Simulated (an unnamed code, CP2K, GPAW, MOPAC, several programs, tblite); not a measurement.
**What each method gives for YSb (zincblende)**

YSb built on the zincblende prototype, relaxed with r2SCAN in the unnamed code, was computed with several methods. Space group F-43m (No. 216), cubic; a = 6.937 Å in the conventional setting, 41.72 Å³ an atom. Y has 4 Sb at 3.00 Å; Sb has 4 Y at 3.00 Å. These are computed values for a spin-unpolarised cell that may be hypothetical; none is a measurement.

```cif
data_structure
_symmetry_space_group_name_H-M 'P 1'
_symmetry_Int_Tables_number 1
_cell_length_a 4.9049
_cell_length_b 4.9049
_cell_length_c 4.9049
_cell_angle_alpha 60.000
_cell_angle_beta 60.000
_cell_angle_gamma 60.000
_cell_volume 83.44
loop_
_atom_site_label
_atom_site_type_symbol
_atom_site_fract_x
_atom_site_fract_y
_atom_site_fract_z
_atom_site_occupancy
Y1 Y 0.00000 0.00000 0.00000 1
Sb1 Sb 0.25000 0.25000 0.25000 1
```

Gaps and times are for a single point on this cell; volume and bulk modulus come from each method's own relaxation or energy curve at fixed shape. Times are rough, from shared hosts (Arm Neoverse V1), and each method has its own mesh and cell size. A dagger marks a closed or tiny gap in a crystal that DFT finds insulating: a failure of the method or a wrong SCF state. PM7 (MOPAC) and PM6 (MOPAC): levels, charges or heat of formation failed a check of plausibility, so no values are given. PM6 (MOPAC), PM7 (MOPAC), GFN1-xTB (tblite), GFN2-xTB (tblite) treat a cluster of cells at its zone centre, which samples few k points: where these miss a band edge, the gap comes out too large for that reason alone. Gaps from k meshes are read at a limited set of points (mesh, symmetry points, PBE's band edges), so each method's own least gap may be somewhat smaller. xTB and the PM methods were fitted mostly to molecules, and can miss a solid's gap by electronvolts. Minimal bases can be far off for gaps. GLLB-SC's gap includes the derivative discontinuity. d marks a direct gap, i an indirect one (no mark: not told apart), a dash a value that wasn't computed or didn't pass its checks.

```csv
method,kind,gap (eV),own volume (Å³/atom),bulk modulus (GPa),atoms computed,processor time
light PBE (260 eV and a coarse mesh),light plane-wave,1.43 d,–,–,2,0.85 s
PBE,semilocal,1.46 d,42.02,37,2,3.5 s
GFN2-xTB (tblite),tight binding,1.80,–,–,64,–
GFN1-xTB (tblite),tight binding,0.00†,–,–,64,–
r2SCAN,semilocal,1.75 d,41.72,40,2,7.4 s
PBE/single zeta (GPAW),small basis,1.54 d,–,–,2,–
PBE/SZV (CP2K),small basis,1.43 i,39.49,47,2,–
GLLB-SC (GPAW),model potential,2.95,–,–,2,–
PM7 (MOPAC),semi-empirical,–,–,–,64,–
PBE/DZVP (CP2K),small basis,1.43 d,41.94,38,2,–
PM6 (MOPAC),semi-empirical,–,–,–,64,–
```

Against r2SCAN (1.75 eV) and with closed or daggered gaps left aside, the nearest gap at the points sampled is that of GFN2-xTB (tblite) (+0.05 eV) and the farthest that of GLLB-SC (GPAW) (+1.20 eV). r2SCAN is only a yardstick of convenience: semilocal gaps usually lie below measured ones, which GLLB-SC and hybrids aim to mend.

Volumes against r2SCAN's: PBE +0.7 %, PBE/SZV (CP2K) -5.3 %, PBE/DZVP (CP2K) +0.5 %.

Spin-orbit coupling is left out, which matters wherever the heavy atoms make up the band edges.
